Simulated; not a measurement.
Relaxing ZrFe₂

These are results of an electronic-structure code, DFT PBE, scalar-relativistic, plane waves, PAW, not measurements. Cutoff 420 eV, Γ-centred k mesh, Gaussian smearing, collinear spin, first started from parallel moments.

ZrFe₂ was placed on the fluorite structure type (Fm-3m, No. 225), with Zr in place of Ca, Fe in place of F, at a guessed volume.

```
Zr Fe
1.0
     0.00000    2.80346    2.80346
     2.80346    0.00000    2.80346
     2.80346    2.80346    0.00000
Zr Fe
1 2
Direct
  0.00000 0.00000 0.00000
  0.25000 0.25000 0.25000
  0.75000 0.75000 0.75000
```

Steps on the 6×6×6 mesh (3 atoms). 5 of 7 steps are shown, and the free energy counts from the last. Trial steps that were taken back and renewals of the plane-wave basis can be among the rows.

| step | ΔF (meV/atom) | V (Å³/atom) | P (GPa) |
| --- | --- | --- | --- |
| 1 | 181.2 | 14.69 | 22.71 |
| 2 | 22.8 | 16.48 | 6.63 |
| 3 | 4.1 | 17.36 | 0.62 |
| 5 | 0.2 | 17.45 | 0.57 |
| 7 | 0.0 | 17.55 | 0.06 |

A final relaxation ran on a 14×14×14 mesh. The relaxed crystal, Fm-3m (No. 225):

```cif
data_structure
_symmetry_space_group_name_H-M 'Fm-3m'
_symmetry_Int_Tables_number 225
_cell_length_a 5.9562
_cell_length_b 5.9562
_cell_length_c 5.9562
_cell_angle_alpha 90.000
_cell_angle_beta 90.000
_cell_angle_gamma 90.000
_cell_volume 211.30
loop_
_atom_site_label
_atom_site_type_symbol
_atom_site_symmetry_multiplicity
_atom_site_Wyckoff_symbol
_atom_site_fract_x
_atom_site_fract_y
_atom_site_fract_z
_atom_site_occupancy
Zr1 Zr 4 a 0.00000 0.00000 0.00000 1
Fe1 Fe 8 c 0.25000 0.75000 0.75000 1
```

```
Volume per atom          : 17.61 Å³
Density                  : 6.38 g/cm³
Energy over the elements : 0.86 eV/atom
Gap on the 14×14×14 mesh : 0 eV (a metal)
Net moment per atom      : 1.10 μB
Largest site moment      : 1.97 μB
```

Energies over the elements count from the elements' standard structures at the same level, with no empirical corrections.

The final run used a 14×14×14 mesh on its 3-atom cell and 0.10 eV smearing. The k mesh leaves about 4 meV/atom of noise in metals.

A structure relaxed within its symmetry needn't be a true minimum.

Cost: 3 runs of about 1.6 core-minutes in all, on Intel Xeon Platinum 8375C (Ice Lake) (shared hosts).